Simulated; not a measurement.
¹⁷⁷Hf nuclear quadrupole resonance in HfI₄

Cell: a computed structure from the Materials Project (it need not be an observed phase), ions relaxed with PBE at fixed cell.

```cif
data_HfI4
_symmetry_space_group_name_H-M 'C2/c'
_symmetry_Int_Tables_number 15
_cell_length_a 12.1837
_cell_length_b 12.1484
_cell_length_c 13.0725
_cell_angle_alpha 90.000
_cell_angle_beta 116.057
_cell_angle_gamma 90.000
loop_
_atom_site_label
_atom_site_type_symbol
_atom_site_symmetry_multiplicity
_atom_site_Wyckoff_symbol
_atom_site_fract_x
_atom_site_fract_y
_atom_site_fract_z
Hf Hf 8 f 0.5761 0.3636 0.6247
I5 I 8 f 0.5604 0.3874 0.1175
I6 I 8 f 0.8327 0.1153 0.1329
I8 I 8 f 0.3039 0.1213 0.1384
I11 I 8 f 0.4487 0.8580 0.3888
```

One atom of each set is listed; the run and its k-mesh use a cell of 20 atoms with edges of 8.60, 8.60, 13.07 Å.

Level of theory: DFT, r2SCAN, plane waves and PAW, scalar-relativistic, 500 eV cutoff, Γ-centred 4×4×3 k-points, Fermi–Dirac smearing 0.01 eV.

¹⁷⁷Hf: I = 7/2, Q = 3365 mb (year-2017 value). Static lattice, zero field.

Q: The simulated lines lie at 65.2, 70.3, 111.3, 135.5 MHz. What are |C_Q|, η and |V_zz| at Hf?

A: For I = 7/2 and η = 0 the lines are |C_Q|/14 times 1, 2 and 3; η shifts the lowest up most. At large η the states mix, and weaker lines appear at sums of the main ones; lines under 5 % of the strongest are left out. Here |C_Q| = 535 MHz, η = 0.53 and |V_zz| = 6.57 × 10²¹ V/m². The calculation gives V_zz negative; the lines don't show the sign. The site has 6 I at 2.71–3.03 Å.

Without spin–orbit coupling the gradients at and beside Hf and I can be off by some per cent, at some sites by more.

Hardware: 4 threads of Arm Neoverse N1 (aarch64; 36 cores open to the job, memory cap 8.0 GiB, no GPU), a shared host with a load of 0.9 a core. Wall time 6.4 min, CPU time 25 min, peak memory 6.7 GiB.
